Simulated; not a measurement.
## What settings do to one calculation: Ni started on a Si site in chalcopyrite ZnSiP2, 16 atoms, charge −1

unnamed code (PAW, plane waves), atoms fixed. The base input:

```yaml
crystal:
  lattice:
    - [5.352314, -0.000026, -0.000007]
    - [-0.000026, 5.352314, -0.000007]
    - [-0.000013, -0.000013, 10.445182]
  atoms:
    - { symbol: Zn, position: [0.999677, 0.000274, 0.004462] }
    - { symbol: Zn, position: [0.000636, 0.495760, 0.251067] }
    - { symbol: Zn, position: [0.501434, 0.001602, 0.751914] }
    - { symbol: Zn, position: [0.505072, 0.498158, 0.502467] }
    - { symbol: Si, position: [0.996804, 0.993663, 0.498627] }
    - { symbol: Si, position: [0.497263, 0.498139, 0.997829] }
    - { symbol: Si, position: [0.001058, 0.503648, 0.752269] }
    - { symbol: Ni, position: [0.504623, 0.998803, 0.248044], spin: 1 }
    - { symbol: P, position: [0.262504, 0.251739, 0.124668] }
    - { symbol: P, position: [0.235418, 0.248526, 0.621572] }
    - { symbol: P, position: [0.739646, 0.748375, 0.127116] }
    - { symbol: P, position: [0.752302, 0.232595, 0.373377] }
    - { symbol: P, position: [0.247170, 0.766720, 0.378741] }
    - { symbol: P, position: [0.243765, 0.735721, 0.875685] }
    - { symbol: P, position: [0.765337, 0.747035, 0.624482] }
    - { symbol: P, position: [0.752744, 0.258604, 0.876888] }
kpoints:
  mp_grid: { grid: [2, 2, 2], shift: [0.5, 0.5, 0.5] }
hamiltonian:
  xc: pbesol
total_charge: -1
magnetization:
  spin_polarized: true
scf:
  occupations: { method: fermi_dirac, width: 0.01 }
output:
  forces: true
  eigenvalues: true
  populations: true
  charged_corrections: { epsilon: 11 }
```

Command:

```sh
dft run in.yaml --threads 7 --pin off --max-ram 13300MiB --runs-dir r --events-out ev --progress --plain
```

It converged in 16 iterations and 7.2 s of wall time on 7 threads of a Neoverse-V2 processor, on a host shared with other runs; peak host memory 1.2 GiB; largest force component 0.92 eV/Å. The cutoff was the default, 420 eV. The base isn't a converged reference: it has few k points, and its atoms are unrelaxed. Each run below changes the keys shown and caps the iterations.

| run | changed | ending | iterations | free energy less the base (meV per atom) | rms change of forces (eV/Å) | change of pressure (GPa) | wall time (s, shared host) |
| --- | --- | --- | --- | --- | --- | --- | --- |
| 1 | mixing algorithm broyden, max_iter 80, k points a 2×2×1 mesh centred on Γ, total_charge 0 | converged | 16 | other zero | 0.088 | – | 3.4 CPU |
| 2 | dispersion d3bj, max_iter 70 | converged | 16 | other zero | 0.017 | – | 6.5 CPU |
| 3 | max_iter 50, total_charge -2 | converged | 17 | other zero | 0.197 | – | 7.4 CPU |
| 4 | width 0.5 eV, max_iter 100 | converged | 18 | -119.6 | 0.140 | – | 8.1 CPU |
| 5 | occupations gaussian, max_iter 90, k points a 1×1×2 mesh centred on Γ | converged | 18 | 174.7 | 0.343 | – | 2.5 CPU |
| 6 | occupations tetrahedron, max_iter 70 | converged | 17 | 0.0 | 0.000 | – | 6.3 CPU |
| 7 | initial_magnetization 1, max_iter 100 | converged | 16 | 0.0 | 0.000 | – | 6.7 CPU |
| 8 | ecutrho_ratio 3, width 0.5 eV, max_iter 50 | converged | 18 | -119.7 | 0.140 | – | 7.9 CPU |
| 9 | xc_grid 1 (2 is the default), ecutwfc 180 eV, xc rpbe, max_iter 70 | converged | 14 | other zero | 0.420 | – | 2.3 CPU |
| 10 | mixing beta 1.0, max_iter 100 | converged | 15 | 0.0 | 0.000 | – | 6.9 CPU |

«Other zero»: another functional, charge or dispersion term moves the zero of energy, so the difference says nothing of accuracy.

Question: Which changes leave the result alone, and which of the same physical model moves the forces most?

Answer: The forces move by under 0.002 eV/Å in runs 6, 7, 10. Run 5 (occupations gaussian, max_iter 90, k points a 1×1×2 mesh centred on Γ) moves them most among the runs with the same functional, charge and dispersion term, by 0.343 eV/Å.
